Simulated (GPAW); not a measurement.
CuF2: density of states with LDA

The system is CuF2.

```
Cu F
1.0
     2.93669    0.00000    0.00000
    -1.46835    2.54325    0.00000
     0.00000    0.00000    4.73749
Cu F
1 2
Direct
  0.00000 0.00000 0.00000
  0.33333 0.66667 0.25200
  0.66667 0.33333 0.74800
```

The cell comes from a database or a generator and needn't be the stable form of this composition.

```yaml
Program: GPAW 26.7.0
Task: density of states
Functional: LDA
Potentials_or_basis: the program's PAW data sets (release 1.2.1) made for this functional
Cutoff: 800 eV
Basis: pw
k_mesh: 10 × 10 × 6
Occupations: fermi-dirac, width 0.05 eV
Spin: no spin polarisation
Maxiter: 150
k_mesh_for_the_DOS: 15 × 15 × 9
Dos_width: 0.1 eV
```

| Property | Result |
| --- | --- |
| Pressure | -10.7 GPa |
| Largest force | 1.373 eV/Å |
| Band gap on the k mesh | none (metal or under the smearing width) |
| Density of states at the Fermi level | 12.63 states/eV per cell |

Forces in eV/Å, atoms in the order of the input:
```
Cu   0.000  0.000  0.000
F    0.000  0.000 -1.373
F    0.000  0.000  1.373
```

Stress tensor (GPa, compression positive):
```
 -6.82   0.00   0.00
  0.00  -6.82   0.00
  0.00   0.00 -18.41
```

Levels at points of the mesh, in eV from the Fermi level:
```csv
k point,band 10,band 11,band 12,band 13,band 14,band 15,band 16,band 17
"(0.00, 0.00, 0.00)",-1.50,-1.17,-0.02,-0.02,3.11,9.04,12.47,18.13
"(0.00, 0.00, 0.50)",-1.50,-1.11,0.04,0.04,4.42,7.38,15.45,17.30
"(0.50, 0.50, 0.00)",-1.13,-0.95,-0.05,0.09,8.40,8.45,13.79,14.14
"(0.50, 0.50, 0.50)",-1.13,-0.96,-0.05,0.01,8.26,8.50,12.23,13.94
```

States per cell in windows of 1 eV (zero at the Fermi level; states under -8 eV left out):
| from (eV) | total |
| --- | --- |
| -8.0 | 0.00 |
| -7.0 | 0.00 |
| -6.0 | 2.09 |
| -5.0 | 4.03 |
| -4.0 | 4.89 |
| -3.0 | 0.99 |
| -2.0 | 4.56 |
| -1.0 | 4.18 |
| 0.0 | 1.26 |
| 1.0 | 0.00 |
| 2.0 | 0.00 |
| 3.0 | 0.07 |
| 4.0 | 0.22 |
| 5.0 | 0.35 |

Run time: 110 s on 1 thread of Intel(R) Xeon(R) Platinum 8375C CPU @ 2.90GHz (Ice Lake), on a shared host, peak memory 0.57 GiB.

Caveat: with these Cu and Au data sets, volumes or pressures lay over 1.5 % or 2 GPa off other programs in two to four cells of ten; an odd number of electrons without spin polarisation forces a metal; a magnetic or distorted state may lie lower; the run has no spin polarisation; semilocal functionals often make such compounds metallic where correlation or magnetic order opens a gap, which also shifts bond lengths. With open d or f shells a metallic result of LDA can be an artefact of self-interaction; +U or a hybrid may open a gap.
